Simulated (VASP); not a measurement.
# Pb (Pm-3m) in VASP: notebook, part 2 of 2

VASP 6.6.1.

## 4. Electric field gradients, PBE

The input, INCAR:

```
SYSTEM = Pb
PREC = Accurate
ENCUT = 520
EDIFF = 1E-8
ISMEAR = -1
SIGMA = 0.08
LREAL = .FALSE.
LASPH = .TRUE.
NELM = 80
ALGO = Fast
ISIF = 2
LWAVE = .FALSE.
LCHARG = .FALSE.
GGA = PE
LEFG = .TRUE.
NBANDS = 13
```

The input, KPOINTS:

```
Automatic mesh
0
G
  11 11 11
  0 0 0
```

The input, POSCAR:

```
Pb
1.0
    3.2559438940      0.0000000000      0.0000000000
    0.0000000000      3.2559438940      0.0000000000
    0.0000000000      0.0000000000      3.2559438940
Pb
1
Direct
    0.0000000000      0.0000000000      0.0000000000
```

Potentials or basis: VASP PAW PBE potentials, release 64 (Pb_d).

Run with:

```bash
cat potpaw_PBE.64/Pb_d/POTCAR > POTCAR
mpirun -np 1 vasp_std > vasp.out
```

OUTCAR:

```text
SYSTEM = Pb
   PREC = Accurate
   ENCUT = 520
   EDIFF = 1E-8
   ISMEAR = -1
   LREAL = .FALSE.
   LASPH = .TRUE.
   NELM = 80
   ISIF = 2
   GGA = PE

 ion  position               nearest neighbor table
   1  0.000  0.000  0.000-

  LATTYP: Found a simple cubic cell.
 ALAT       =     3.2559438940

  Lattice vectors:

 A1 = (   3.2559438940,   0.0000000000,   0.0000000000)
 A2 = (   0.0000000000,   3.2559438940,   0.0000000000)
 A3 = (   0.0000000000,   0.0000000000,   3.2559438940)

Analysis of symmetry for initial positions (statically):
=====================================================================
 Subroutine PRICEL returns:
 Original cell was already a primitive cell.

 Routine SETGRP: Setting up the symmetry group for a
 simple cubic supercell.

 Subroutine GETGRP returns: Found 48 space group operations
 (whereof 48 operations were pure point group operations)
 out of a pool of 48 trial point group operations.

The static configuration has the point symmetry O_h .

Analysis of symmetry for dynamics (positions and initial velocities):
=====================================================================
 Subroutine PRICEL returns:
 Original cell was already a primitive cell.

 Routine SETGRP: Setting up the symmetry group for a
 simple cubic supercell.

 Subroutine GETGRP returns: Found 48 space group operations
 (whereof 48 operations were pure point group operations)
 out of a pool of 48 trial point group operations.

The dynamic configuration has the point symmetry O_h .

 Subroutine INISYM returns: Found 48 space group operations
[... 163 lines left out ...]
     11      14.8553      0.00000
     12      14.8553      0.00000
     13      23.5337      0.00000
[... 354 lines left out ...]
  band No.  band energies     occupation
      1     -11.4289      2.00000
      2     -11.2390      2.00000
      3     -11.0533      2.00000
      4     -11.0511      2.00000
      5     -10.9725      2.00000
      6      -4.1839      2.00000
      7       5.1006      1.99741
      8      10.1993      0.00000
      9      10.4128      0.00000
     10      16.1863      0.00000
     11      16.6289      0.00000
     12      18.6964      0.00000
     13      18.8209      0.00000

 [... further k-points ...]

------------------------ aborting loop because EDIFF is reached ----------------------------------------

  FORCE on cell =-STRESS in cart. coord.  units (eV):
  Direction    XX          YY          ZZ          XY          YZ          ZX
  --------------------------------------------------------------------------------------
  -------------------------------------------------------------------------------------
  Total       -0.0187581     -0.0187581     -0.0187581     -0.0000000      0.0000000      0.0000000
  in kB       -0.8707019     -0.8707019     -0.8707019     -0.0000000      0.0000000      0.0000000
  external PRESSURE =      -0.8707019 kB  Pullay stress =       0.0000000 kB

 VOLUME and BASIS-vectors are now :
 -----------------------------------------------------------------------------
  energy-cutoff  :      520.00
  volume of cell :       34.52
      direct lattice vectors                 reciprocal lattice vectors
     3.255943894  0.000000000  0.000000000     0.307130599  0.000000000  0.000000000
     0.000000000  3.255943894  0.000000000     0.000000000  0.307130599  0.000000000
     0.000000000  0.000000000  3.255943894     0.000000000  0.000000000  0.307130599

 POSITION                                       TOTAL-FORCE (eV/Angst)
 -----------------------------------------------------------------------------------
      0.00000      0.00000      0.00000         0.000000      0.000000      0.000000
 -----------------------------------------------------------------------------------
    total drift:                               -0.000000      0.000000      0.000000

  FREE ENERGIE OF THE ION-ELECTRON SYSTEM (eV)
  ---------------------------------------------------
  free  energy   TOTEN  =        -3.3766874174 eV

  energy  without entropy=       -3.3606414777  energy(sigma->0) =       -3.36866445

 Electric field gradients (V/A^2)
---------------------------------------------------------------------
 ion       V_xx      V_yy      V_zz      V_xy      V_xz      V_yz
---------------------------------------------------------------------
   1      -0.000    -0.000    -0.000    -0.000    -0.000     0.000
---------------------------------------------------------------------

 Electric field gradients after diagonalization (V/A^2)
 (convention: |V_zz| > |V_xx| > |V_yy|)
----------------------------------------------------------------------
 ion       V_xx      V_yy      V_zz     asymmetry (V_yy - V_xx)/ V_zz
----------------------------------------------------------------------
   1      -0.000    -0.000    -0.000      -0.034
----------------------------------------------------------------------

           NMR quadrupolar parameters

 Cq : quadrupolar parameter    Cq=e*Q*V_zz/h
 eta: asymmetry parameters     (V_yy - V_xx)/ V_zz
 Q  : nuclear electric quadrupole moment in mb (millibarn)
----------------------------------------------------------------------
 ion       Cq(MHz)       eta       Q (mb)
----------------------------------------------------------------------
   1      -0.000      -0.034       1.000
----------------------------------------------------------------------
```

OSZICAR:

```text
N       E                     dE             d eps       ncg     rms          rms(c)
DAV:   1     0.106742663471E+03    0.10674E+03   -0.70491E+03  1461   0.119E+03
DAV:   2     0.206968201912E+01   -0.10467E+03   -0.10150E+03  1546   0.302E+02
DAV:   3    -0.324912666735E+01   -0.53188E+01   -0.52963E+01  1811   0.757E+01
DAV:   4    -0.337740648686E+01   -0.12828E+00   -0.12825E+00  1757   0.128E+01
DAV:   5    -0.338359451539E+01   -0.61880E-02   -0.61878E-02  1982   0.263E+00    0.628E-01
RMM:   6    -0.337697824638E+01    0.66163E-02   -0.11233E-02  1712   0.157E+00    0.339E-01
RMM:   7    -0.337635089778E+01    0.62735E-03   -0.73671E-03  1658   0.108E+00    0.106E-01
RMM:   8    -0.337664227321E+01   -0.29138E-03   -0.17957E-03  1967   0.600E-01    0.163E-02
RMM:   9    -0.337667960519E+01   -0.37332E-04   -0.45272E-04  2286   0.231E-01    0.137E-02
RMM:  10    -0.337668413700E+01   -0.45318E-05   -0.10362E-04  1924   0.153E-01    0.281E-03
RMM:  11    -0.337668722074E+01   -0.30837E-05   -0.46146E-05  2405   0.665E-02    0.256E-03
RMM:  12    -0.337668730331E+01   -0.82566E-07   -0.30808E-06  2221   0.182E-02    0.120E-03
RMM:  13    -0.337668742261E+01   -0.11930E-06   -0.59959E-07  2255   0.871E-03    0.226E-04
RMM:  14    -0.337668742058E+01    0.20284E-08   -0.13226E-07  1739   0.329E-03    0.138E-04
RMM:  15    -0.337668743573E+01   -0.15143E-07   -0.30809E-08  1136   0.259E-03    0.138E-04
RMM:  16    -0.337668741809E+01    0.17637E-07   -0.70577E-09   981   0.119E-03    0.825E-06
RMM:  17    -0.337668741736E+01    0.72669E-09   -0.33948E-09   953   0.834E-04
   1 F= -.33766874E+01 E0= -.33686644E+01  d E =-.160459E-01
```

stdout:

```text
POSCAR found type information on POSCAR Pb
 POSCAR found :  1 types and       1 ions
 scaLAPACK will be used
 LDA part: xc-table for (Slater+PW92), standard interpolation
 POSCAR, INCAR and KPOINTS ok, starting setup
 FFT: planning ... GRIDC
 FFT: planning ... GRID_SOFT
 FFT: planning ... GRID
 WAVECAR not read
 entering main loop
WARNING in EDDRMM: call to ZHEGV failed, returncode =   8  4     12
 num prob RMM:  13    -0.337668742261E+01   -0.11930E-06   -0.59959E-07  2255   0.871E-03    0.226E-04
 num prob  num prob  num prob  num prob RMM:  16    -0.337668741809E+01    0.17637E-07   -0.70577E-09   981   0.119E-03    0.825E-06
WARNING in EDDRMM: call to ZHEGV failed, returncode =   6  3     13
 num prob  num prob  num prob  num prob  num prob  num prob  num prob  num prob  num prob  num prob  num prob WARNING in EDDRMM: call to ZHEGV failed, returncode =   8  4     10
 num prob  num prob  num prob  num prob  num prob  num prob  num prob  num prob RMM:  17    -0.337668741736E+01    0.72669E-09   -0.33948E-09   953   0.834E-04
ion   1
```

Wall time 18 s (1 thread of AMD EPYC 7R13 (Zen 3), shared host); peak memory 0.12 GiB.

Results:

```yaml
Free_energy: -3.3767 eV
Pressure: -0.1 GPa
Band_gap_on_the_k_mesh: none (metal or under the smearing width)
```

Electric field gradients, principal values (V/Å²):
| atom | Vxx | Vyy | Vzz |
| --- | --- | --- | --- |
| 1 Pb | 0.000 | 0.000 | 0.000 |
